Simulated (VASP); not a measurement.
# B9N10 in VASP: notebook, part 2 of 2

VASP 6.6.1. Earlier steps stand in the parts before.

## 3. Single point, PBEsol, collinear spin, typed start

File INCAR:

```
SYSTEM = B9N10
  PREC = Accurate
  ENCUT = 520
  EDIFF = 1E-6
  ISMEAR = 0
  SIGMA = 0.02
  LREAL = Auto
  LASPH = .TRUE.
  NELM = 150
  ALGO = Fast
  ISIF = 2
  LWAVE = .FALSE.
  LCHARG = .TRUE.
  ISPIN = 2
  MAGMOM = 0 0 0 0 0 0 0 0 0 0 0 0 0 0 0 0 0 0 0.48
  LORBIT = 11
  GGA = PS
  LELF = .TRUE.
  LVHAR = .TRUE.
  NBANDS = 58
```

File KPOINTS:

```
regular mesh
0
G
  2 2 1
  0 0 0
```

File POSCAR:

```
B9N10
1.0
    7.5300000000      0.0000000000      0.0000000000
   -3.7650000000      6.5211710000      0.0000000000
    0.0000000000      0.0000000000     12.0000000000
B N
9 10
Direct
   -0.0002092056      0.0009351081      0.0812610000
    0.0045478307      0.3310871621      0.0829274167
    0.0045483547      0.6755418620      0.0829251667
    0.3337258669      0.0016182676      0.0783121667
    0.3337247002      0.3341864521      0.0783125833
    0.3333807848      0.6677302282      0.0746720000
    0.6637915761      0.0003143607      0.0814840833
    0.6573342756      0.3297091887      0.1109765833
    0.6637909473      0.6655574589      0.0814850833
    0.2207951829      0.1114365809      0.0799475000
    0.2221247395      0.4450680714      0.0739160833
    0.2221253487      0.7791367532      0.0739165833
    0.5521462170      0.1079776930      0.0842663333
    0.5521444174      0.4462489942      0.0842685000
    0.5544807578      0.7782807720      0.0759730000
    0.8881560407      0.1118058398      0.0830500000
    0.8954838627      0.4487836617      0.0959348333
    0.8881558511      0.7784293649      0.0830498333
    0.7979716998      0.4000329082      0.2108205000
```

Potentials or basis: VASP PAW PBE potentials, release 64 (B, N).

Run with:

```console
$ cat potpaw_PBE.64/B/POTCAR potpaw_PBE.64/N/POTCAR > POTCAR
$ mpirun -np 1 vasp_std > vasp.out
```

Wall time 6.3 min (1 thread of Intel Xeon 6975P-C (Granite Rapids), shared host); peak memory 0.89 GiB.

The run converged. Its results:

* Free energy: -168.4944 eV
* Largest force: 0.159 eV/Å
* Band gap on the k mesh: 1.04 eV, indirect (least direct gap 1.12 eV)
* Net moment: 1.00 μB per cell
* Site moments: B +0.00, +0.02, -0.02; N +0.00, +0.02, +0.01, +0.59 μB
* Valence electrons inside the program's atomic spheres: B 2.16, 2.17, 2.18; N 4.00, 4.01, 3.93, 3.58

Forces in eV/Å, atoms in the order of the input:
```
B   -0.001 -0.002  0.000
B    0.000 -0.005 -0.008
B   -0.004  0.003 -0.008
B   -0.004 -0.001 -0.003
B   -0.002 -0.004 -0.004
B   -0.002  0.000 -0.003
B    0.009  0.000 -0.002
B   -0.047 -0.028 -0.056
B    0.006  0.008 -0.002
N    0.000  0.001  0.000
N   -0.001  0.003 -0.001
N    0.002 -0.002 -0.001
N   -0.003  0.011  0.003
N    0.008 -0.007  0.003
N    0.000  0.000  0.000
N   -0.005 -0.001  0.002
N    0.054  0.031 -0.080
N   -0.004 -0.003  0.002
N   -0.006 -0.003  0.159
```

Levels at points of the mesh, in eV from the valence-band top:
Spin up:
```
           k point  band 35  band 36  band 37  band 38  band 39  band 40  band 41  band 42  band 43  band 44
(0.00, 0.00, 0.00)    -2.03    -1.75    -1.02    -0.57    -0.27     3.74     3.93     4.48     5.07     5.82
(0.50, 0.00, 0.00)    -1.78    -1.67    -1.61    -0.86    -0.22     3.29     4.42     4.77     5.01     5.11
(0.00, 0.50, 0.00)    -1.85    -1.74    -1.59    -0.85    -0.42     3.68     4.37     4.70     4.80     5.24
(0.50, 0.50, 0.00)    -1.85    -1.74    -1.59    -0.85    -0.42     3.68     4.37     4.70     4.80     5.24
```
Spin down:
| k point | band 34 | band 35 | band 36 | band 37 | band 38 | band 39 | band 40 | band 41 | band 42 | band 43 |
| --- | --- | --- | --- | --- | --- | --- | --- | --- | --- | --- |
| (0.00, 0.00, 0.00) | -2.19 | -2.01 | -1.62 | -0.60 | -0.07 | 1.11 | 3.90 | 3.96 | 4.50 | 5.15 |
| (0.50, 0.00, 0.00) | -1.80 | -1.68 | -1.64 | -1.58 | 0.00 | 1.12 | 3.42 | 4.44 | 4.79 | 5.14 |
| (0.00, 0.50, 0.00) | -1.84 | -1.72 | -1.70 | -1.47 | -0.19 | 1.04 | 3.83 | 4.46 | 4.76 | 4.82 |
| (0.50, 0.50, 0.00) | -1.84 | -1.72 | -1.70 | -1.47 | -0.19 | 1.04 | 3.83 | 4.46 | 4.76 | 4.82 |

Caveat: the k mesh is coarse (spacing up to 0.48 Å⁻¹), so the values aren't converged; the PAW data sets were made with another functional, which shifts forces and pressure a little.

## 4. Single point, PBEsol, collinear spin, typed start

File INCAR:

```
  ALGO = Normal
  EDIFF = 1E-6
  ENCUT = 520
  GGA = PS
  ISIF = 2
  ISMEAR = 0
  ISPIN = 2
  LASPH = T
  LCHARG = T
  LELF = T
  LORBIT = 11
  LREAL = Auto
  LVHAR = T
  LWAVE = F
  MAGMOM = 0 0 0 0 0 0 0 0 0 0 0 0 0 0 0 0 0 0 0.48
  NBANDS = 58
  NELM = 150
  PREC = Accurate
  SIGMA = 0.02
```

File KPOINTS:

```
k-points
0
Gamma
  2 2 1
```

File POSCAR:

```
B9N10
1.0
    7.5300000000      0.0000000000      0.0000000000
   -3.7650000000      6.5211710000      0.0000000000
    0.0000000000      0.0000000000     12.0000000000
B N
9 10
Direct
   -0.0001574439      0.0009475292      0.0832389167
    0.0048118741      0.3307754083      0.0739767500
    0.0035480172      0.6742293677      0.0845838333
    0.3345124804      0.0022560365      0.0897380000
    0.3341738359      0.3344045111      0.0830436667
    0.3330142475      0.6682733822      0.0817195833
    0.6640897802      0.0012034648      0.0838407500
    0.6666465473      0.3365228423      0.1044813333
    0.6637100004      0.6667201335      0.0821882500
    0.2210604775      0.1117868248      0.0869034167
    0.2226546250      0.4455647613      0.0772041667
    0.2229763358      0.7798304936      0.0868219167
    0.5541106616      0.1102412435      0.0925028333
    0.5527081083      0.4468895234      0.0853308333
    0.5543275571      0.7790864555      0.0805948333
    0.8881819582      0.1118765326      0.0788325000
    0.8923967039      0.4473070864      0.0675115833
    0.8877010462      0.7793032877      0.0830370833
    0.8433079580      0.4422175097      0.1919489167
```

Run with:

```console
$ cat potpaw_PBE.64/B/POTCAR potpaw_PBE.64/N/POTCAR > POTCAR
$ mpirun -np 1 vasp_std > vasp.out
```

Wall time 6.6 min (1 thread of Intel Xeon 6975P-C (Granite Rapids), shared host); peak memory 0.87 GiB.

It converged, with:

- Free energy: -168.3241 eV
- Largest force: 0.456 eV/Å
- Band gap on the k mesh: 0.70 eV, indirect (least direct gap 0.76 eV)
- Net moment: 1.00 μB per cell
- Site moments: B -0.00, +0.01, +0.00, -0.01; N +0.01, +0.02, +0.00, +0.03, +0.04, +0.54 μB
- Valence electrons inside the program's atomic spheres: B 2.17, 2.16, 2.13, 2.18, 2.14; N 4.00, 4.01, 3.92, 3.57

Forces on the atoms (eV/Å):
```
B    0.005  0.027  0.005
B    0.011  0.011  0.005
B    0.024  0.069 -0.218
B    0.020  0.034 -0.013
B    0.019  0.019 -0.016
B    0.023  0.014 -0.038
B    0.000  0.013  0.023
B   -0.010  0.007  0.204
B   -0.007  0.005 -0.005
N    0.002  0.016 -0.013
N    0.019  0.005 -0.032
N    0.005  0.017 -0.074
N    0.005  0.021  0.046
N   -0.011  0.004  0.018
N    0.014  0.015 -0.007
N    0.014  0.024  0.036
N    0.077  0.056 -0.055
N    0.018  0.009 -0.011
N   -0.227 -0.367  0.146
```

Levels at points of the mesh, in eV from the valence-band top:
Spin up:
```
           k point  band 36  band 37  band 38  band 39  band 40  band 41  band 42  band 43
(0.00, 0.00, 0.00)    -1.39    -0.82    -0.54    -0.41     3.88     4.42     4.61     5.08
(0.50, 0.00, 0.00)    -1.62    -1.58    -0.78    -0.19     3.76     4.51     4.86     5.00
(0.00, 0.50, 0.00)    -1.68    -1.46    -0.74    -0.32     3.94     4.53     4.88     5.03
(0.50, 0.50, 0.00)    -1.66    -1.44    -0.71    -0.27     4.11     4.48     4.79     4.92
```
Spin down:
| k point | band 35 | band 36 | band 37 | band 38 | band 39 | band 40 | band 41 | band 42 |
| --- | --- | --- | --- | --- | --- | --- | --- | --- |
| (0.00, 0.00, 0.00) | -1.91 | -1.23 | -0.50 | -0.22 | 0.82 | 4.00 | 4.51 | 4.64 |
| (0.50, 0.00, 0.00) | -1.71 | -1.58 | -1.54 | 0.00 | 0.76 | 3.86 | 4.57 | 4.89 |
| (0.00, 0.50, 0.00) | -1.77 | -1.64 | -1.41 | -0.12 | 0.72 | 4.06 | 4.59 | 4.90 |
| (0.50, 0.50, 0.00) | -1.78 | -1.59 | -1.39 | -0.07 | 0.70 | 4.23 | 4.59 | 4.85 |

Caveat: the k mesh is coarse (spacing up to 0.48 Å⁻¹), so the values aren't converged; the PAW data sets were made with another functional, which shifts forces and pressure a little. PBEsol gaps usually lie below the measured ones, often by a third to a half.

## 5. Single point, PBEsol, collinear spin, typed start

File INCAR:

```
SYSTEM = B9N10
PREC     = Accurate       ! precision mode
ENCUT    = 520            ! plane-wave cutoff, eV
EDIFF    = 1E-6           ! SCF threshold, eV
ISMEAR   = 0              ! smearing method
SIGMA    = 0.02           ! smearing width, eV
LREAL    = Auto         
LASPH    = .TRUE.         ! aspherical terms in the spheres
NELM     = 150            ! most SCF steps
ALGO     = Normal         ! electronic algorithm
ISIF     = 2              ! what is computed and relaxed
LWAVE    = .FALSE.        ! write WAVECAR
LCHARG   = .FALSE.        ! write CHGCAR
ISPIN    = 2              ! spin polarisation
MAGMOM   = 0 0 0 0 0 0 0 0 0 0 0 0 0 0 0 0 0 0 0.48 ! initial moments
LORBIT   = 11             ! projections on sites
GGA      = PS             ! functional
NBANDS   = 58             ! bands
```

File KPOINTS:

```
regular mesh
0
G
  2 2 1
  0 0 0
```

File POSCAR:

```
B9N10
1.0
    7.5300000000      0.0000000000      0.0000000000
   -3.7650000000      6.5211710000      0.0000000000
    0.0000000000      0.0000000000     12.0000000000
B N
9 10
Direct
    0.0000753883      0.0003799931      0.0819672500
    0.0036348498      0.3297286638      0.0757438333
   -0.0004733898      0.6699626493      0.1055330833
    0.3321463272      0.0000958417      0.0874578333
    0.3333561652      0.3346175096      0.0830437500
    0.3335488678      0.6705367794      0.0830676667
    0.6664065661      0.0013876342      0.0804891667
    0.6587484931      0.3300473182      0.0830980833
    0.6680962158      0.6707687929      0.0819778333
    0.2226985279      0.1135056879      0.0857178333
    0.2226067887      0.4463325682      0.0795007500
    0.2249376072      0.7810276713      0.0899169167
    0.5545503167      0.1116034221      0.0845275000
    0.5552906086      0.4465846701      0.0832284167
    0.5556312989      0.7801712300      0.0798201667
    0.8890600202      0.1118900271      0.0765097500
    0.8864476507      0.4411824195      0.0742643333
    0.8877012476      0.7819321100      0.0846094167
    0.9048665898      0.5032367653      0.1970257500
```

Run with:

```console
$ cat potpaw_PBE.64/B/POTCAR potpaw_PBE.64/N/POTCAR > POTCAR
$ mpirun -np 1 vasp_std > vasp.out
```

Run time: 6.5 min. Hardware: 1 thread of Intel Xeon 6975P-C (Granite Rapids), shared host; peak memory 0.86 GiB.

The run converged. Its results:

```yaml
Free_energy: -168.3851 eV
Largest_force: 0.473 eV/Å
Band_gap_on_the_k_mesh: 0.84 eV, indirect (least direct gap 0.89 eV)
Net_moment: 1.00 μB per cell
Site_moments: B +0.00, +0.01, -0.01, -0.00; N +0.01, +0.02, +0.00, +0.56 μB
Valence_electrons_inside_the_program's_atomic_spheres: B 2.18, 2.16, 2.15, 2.17; N 4.00, 4.01, 3.93, 3.56
```

Forces in eV/Å, atoms in the order of the input:
```
B   -0.007 -0.025 -0.015
B   -0.017 -0.028  0.014
B   -0.020  0.007  0.217
B   -0.019 -0.033 -0.026
B   -0.018 -0.013  0.001
B   -0.011 -0.004  0.014
B    0.005 -0.019 -0.040
B   -0.048 -0.062 -0.261
B    0.005  0.008 -0.005
N   -0.009 -0.009 -0.015
N   -0.012 -0.015  0.029
N   -0.009 -0.012  0.039
N   -0.011 -0.017 -0.098
N    0.001 -0.022 -0.026
N   -0.004 -0.010 -0.009
N   -0.006 -0.026 -0.028
N   -0.019 -0.094 -0.013
N   -0.017  0.002  0.021
N    0.215  0.371  0.201
```

Levels at points of the mesh, in eV from the valence-band top:
Spin up:
```
           k point  band 37  band 38  band 39  band 40  band 41  band 42
(0.00, 0.00, 0.00)    -0.89    -0.57    -0.37     3.86     4.17     4.54
(0.50, 0.00, 0.00)    -1.52    -0.79    -0.35     3.83     4.49     4.84
(0.00, 0.50, 0.00)    -1.63    -0.83    -0.20     3.57     4.48     4.81
(0.50, 0.50, 0.00)    -1.50    -0.77    -0.32     3.93     4.44     4.78
```
Spin down:
| k point | band 34 | band 35 | band 36 | band 37 | band 38 | band 39 | band 40 | band 41 | band 42 | band 43 |
| --- | --- | --- | --- | --- | --- | --- | --- | --- | --- | --- |
| (0.00, 0.00, 0.00) | -2.14 | -1.96 | -1.35 | -0.55 | -0.18 | 0.95 | 3.97 | 4.28 | 4.56 | 5.17 |
| (0.50, 0.00, 0.00) | -1.95 | -1.83 | -1.69 | -1.45 | -0.14 | 0.84 | 3.96 | 4.55 | 4.85 | 5.02 |
| (0.00, 0.50, 0.00) | -1.92 | -1.77 | -1.62 | -1.59 | 0.00 | 0.89 | 3.68 | 4.52 | 4.84 | 5.10 |
| (0.50, 0.50, 0.00) | -1.97 | -1.80 | -1.66 | -1.44 | -0.10 | 0.84 | 4.06 | 4.54 | 4.85 | 4.88 |

Caveat: the k mesh is coarse (spacing up to 0.48 Å⁻¹), so the values aren't converged; the PAW data sets were made with another functional, which shifts forces and pressure a little.

## 6. Single point, PBEsol, collinear spin, typed start

File INCAR:

```
ALGO = Fast ; EDIFF = 1E-7
ENCUT = 520 ; GGA = PS
ISIF = 2 ; ISMEAR = 0
ISPIN = 2 ; LASPH = T
LCHARG = F ; LORBIT = 11
LREAL = Auto ; LWAVE = F
MAGMOM = 0 0 0 0 0 0 0 0 0 0 0 0 0 0 0 0 0 0 0.48 ; NBANDS = 58
NELM = 150 ; PREC = Accurate
SIGMA = 0.02
```

File KPOINTS:

```
k-points
0
Gamma
  2 2 1
```

File POSCAR:

```
B9N10
1.0
    7.5300000000      0.0000000000      0.0000000000
   -3.7650000000      6.5211710000      0.0000000000
    0.0000000000      0.0000000000     12.0000000000
B N
9 10
Direct
   -0.0014052099     -0.0000688527      0.0773653333
    0.0022288121      0.3293689124      0.0839030833
    0.0058149829      0.6796073895      0.1069908333
    0.3327865307      0.0010766471      0.0782142500
    0.3322851678      0.3334733900      0.0816190000
    0.3328618337      0.6692732026      0.0789231667
    0.6653399654      0.0002129986      0.0763762500
    0.6598447950      0.3309169473      0.0876353333
    0.6672495990      0.6694622791      0.0804155833
    0.2215307795      0.1124735113      0.0807284167
    0.2215434664      0.4450314215      0.0812525000
    0.2263274316      0.7822952350      0.0780486667
    0.5554343367      0.1128933745      0.0780601667
    0.5551359492      0.4454633991      0.0846194167
    0.5547208903      0.7789591777      0.0755572500
    0.8878368761      0.1115980550      0.0749998333
    0.8874665437      0.4399795681      0.1004162500
    0.8864229915      0.7813110559      0.0806235833
    0.9614603749      0.5572195546      0.2117504167
```

Potentials or basis: VASP PAW PBE potentials, release 64 (B, N).

Run with:

```console
$ cat potpaw_PBE.64/B/POTCAR potpaw_PBE.64/N/POTCAR > POTCAR
$ mpirun -np 1 vasp_std > vasp.out
```

OUTCAR:

```text
EDIFF = 1E-7
   ENCUT = 520
   GGA = PS
   ISIF = 2
   ISMEAR = 0
   ISPIN = 2
   LASPH = T
   LORBIT = 11
   LREAL = Auto
   NELM = 150
   PREC = Accurate

 ion  position               nearest neighbor table
   1  0.999  1.000  0.077-  18 1.43  16 1.45  10 1.45
   2  0.002  0.329  0.084-  16 1.42  11 1.43  17 1.48
   3  0.006  0.680  0.107-  18 1.48  12 1.48  19 1.49  17 1.56
   4  0.333  0.001  0.078-  12 1.43  13 1.45  10 1.45
   5  0.332  0.333  0.082-  10 1.44  11 1.45  14 1.45
   6  0.333  0.669  0.079-  12 1.43  15 1.45  11 1.46
   7  0.665  0.000  0.076-  15 1.44  16 1.45  13 1.45
   8  0.660  0.331  0.088-  13 1.43  14 1.43  17 1.49
   9  0.667  0.669  0.080-  18 1.43  15 1.45  14 1.46
  10  0.222  0.112  0.081-   5 1.44   4 1.45   1 1.45
  11  0.222  0.445  0.081-   2 1.43   5 1.45   6 1.46
  12  0.226  0.782  0.078-   4 1.43   6 1.43   3 1.48
  13  0.555  0.113  0.078-   8 1.43   7 1.45   4 1.45
  14  0.555  0.445  0.085-   8 1.43   5 1.45   9 1.46
  15  0.555  0.779  0.076-   7 1.44   6 1.45   9 1.45
  16  0.888  0.112  0.075-   2 1.42   1 1.45   7 1.45
  17  0.887  0.440  0.100-   2 1.48   8 1.49  19 1.54   3 1.56
  18  0.886  0.781  0.081-   1 1.43   9 1.43   3 1.48
  19  0.961  0.557  0.212-   3 1.49  17 1.54

  LATTYP: Found a hexagonal cell.
 ALAT       =     7.5300000000
 C/A-ratio  =     1.5936254980

  Lattice vectors:

 A1 = (   7.5300000000,   0.0000000000,   0.0000000000)
 A2 = (  -3.7650000000,   6.5211710000,   0.0000000000)
 A3 = (   0.0000000000,   0.0000000000,  12.0000000000)

Analysis of symmetry for initial positions (statically):
=====================================================================
 Subroutine PRICEL returns:
 Original cell was already a primitive cell.

 Routine SETGRP: Setting up the symmetry group for a
 hexagonal supercell.

[... 208 lines left out ...]
      3     -19.6501      1.00000
      4     -19.6164      1.00000
      5     -19.4841      1.00000
      6     -19.4388      1.00000
[... 201 lines left out ...]
     49       3.5794      0.00000
     50       3.7959      0.00000
 Fermi energy:        -3.0807416362

 spin component 2

 k-point     1 :       0.0000    0.0000    0.0000
  band No.  band energies     occupation
      1     -22.5970      1.00000
      2     -20.9440      1.00000
      3     -19.6418      1.00000
      4     -19.6069      1.00000
      5     -19.4676      1.00000
      6     -19.4110      1.00000
[... 201 lines left out ...]
     49       3.6229      0.00000
     50       3.8192      0.00000
 [bands above 50 left out]

------------------------ aborting loop because EDIFF is reached ----------------------------------------

  FORCE on cell =-STRESS in cart. coord.  units (eV):
  Direction    XX          YY          ZZ          XY          YZ          ZX
  --------------------------------------------------------------------------------------
  -------------------------------------------------------------------------------------
  Total        1.5237751      1.8552294     -0.1410566     -0.2855426     -0.8619011     -0.5970150
  in kB        4.1431403      5.0443636     -0.3835326     -0.7763896     -2.3435067     -1.6232820
  external PRESSURE =       2.9346571 kB  Pullay stress =       0.0000000 kB

 VOLUME and BASIS-vectors are now :
 -----------------------------------------------------------------------------
  energy-cutoff  :      520.00
  volume of cell :      589.25
      direct lattice vectors                 reciprocal lattice vectors
     7.530000000  0.000000000  0.000000000     0.132802125  0.076673346  0.000000000
    -3.765000000  6.521171000  0.000000000     0.000000000  0.153346692  0.000000000
     0.000000000  0.000000000 12.000000000     0.000000000  0.000000000  0.083333333

 POSITION                                       TOTAL-FORCE (eV/Angst)
 -----------------------------------------------------------------------------------
      3.75468      6.52072      0.92838         0.021332      0.030699     -0.020269
     -1.22329      2.14787      1.00684         0.050521     -0.003111      0.036867
     -2.51494      4.43184      1.28389         0.048110      0.149293     -0.030271
      2.50183      0.00702      0.93857         0.025794      0.007404     -0.088577
      1.24658      2.17464      0.97943         0.019414      0.028056      0.002996
     -0.01336      4.36444      0.94708        -0.000209      0.054254     -0.035091
[... 11 lines left out ...]
      3.73313      5.09506      0.96748         0.035000      0.028556      0.029858
      5.14186      3.63372      2.54101        -0.390785     -0.567448      0.014703
 -----------------------------------------------------------------------------------
    total drift:                               -0.001746      0.000779     -0.004639

  FREE ENERGIE OF THE ION-ELECTRON SYSTEM (eV)
  ---------------------------------------------------
  free  energy   TOTEN  =      -168.4404762224 eV

  energy  without entropy=     -168.4404762224  energy(sigma->0) =     -168.44047622

 total charge

# of ion       s       p       d       tot
------------------------------------------
    1        0.743   1.434   0.000   2.176
    2        0.746   1.423   0.000   2.168
    3        0.709   1.484   0.000   2.193
    4        0.743   1.435   0.000   2.178
    5        0.740   1.421   0.000   2.161
    6        0.739   1.421   0.000   2.160
[... 11 lines left out ...]
   18        1.219   2.793   0.000   4.013
   19        1.327   2.244   0.000   3.571
--------------------------------------------------
tot         18.942  40.108   0.000  59.050

 magnetization (x)

# of ion       s       p       d       tot
------------------------------------------
    1        0.000   0.003   0.000   0.003
    2        0.004   0.009   0.000   0.014
    3       -0.003  -0.014   0.000  -0.017
    4        0.001   0.005   0.000   0.005
    5       -0.000   0.000   0.000   0.000
    6       -0.000   0.003   0.000   0.002
[... 11 lines left out ...]
   18        0.002   0.015   0.000   0.017
   19        0.015   0.577   0.000   0.592
--------------------------------------------------
tot          0.026   0.666   0.000   0.692
```

Wall time 6.9 min (1 thread of Intel Xeon 6975P-C (Granite Rapids), shared host); peak memory 0.87 GiB.

What came out:

- Free energy: -168.4405 eV
- Largest force: 0.689 eV/Å
- Band gap on the k mesh: 1.11 eV, indirect (least direct gap 1.18 eV)
- Net moment: 1.00 μB per cell
- Site moments: B +0.00, +0.01, -0.02, +0.02; N +0.00, +0.01, +0.03, +0.02, +0.59 μB
- Valence electrons inside the program's atomic spheres: B 2.18, 2.17, 2.19, 2.16, 2.15; N 4.00, 4.01, 3.92, 3.57

Forces on the atoms (eV/Å):
```
B    0.021  0.031 -0.020
B    0.051 -0.003  0.037
B    0.048  0.149 -0.030
B    0.026  0.007 -0.089
B    0.019  0.028  0.003
B    0.000  0.054 -0.035
B    0.021  0.020 -0.015
B   -0.001  0.013  0.047
B    0.012  0.031  0.023
N    0.023  0.038 -0.033
N    0.022  0.034  0.025
N    0.009  0.047 -0.103
N    0.014  0.036 -0.037
N    0.018  0.026  0.030
N    0.022  0.027 -0.001
N    0.028  0.021 -0.011
N    0.021 -0.022  0.165
N    0.035  0.029  0.030
N   -0.391 -0.567  0.015
```

Caveat: the k mesh is coarse (spacing up to 0.48 Å⁻¹), so the values aren't converged; the PAW data sets were made with another functional, which shifts forces and pressure a little. A hybrid or GW would open this gap; PBEsol tends to underestimate it.
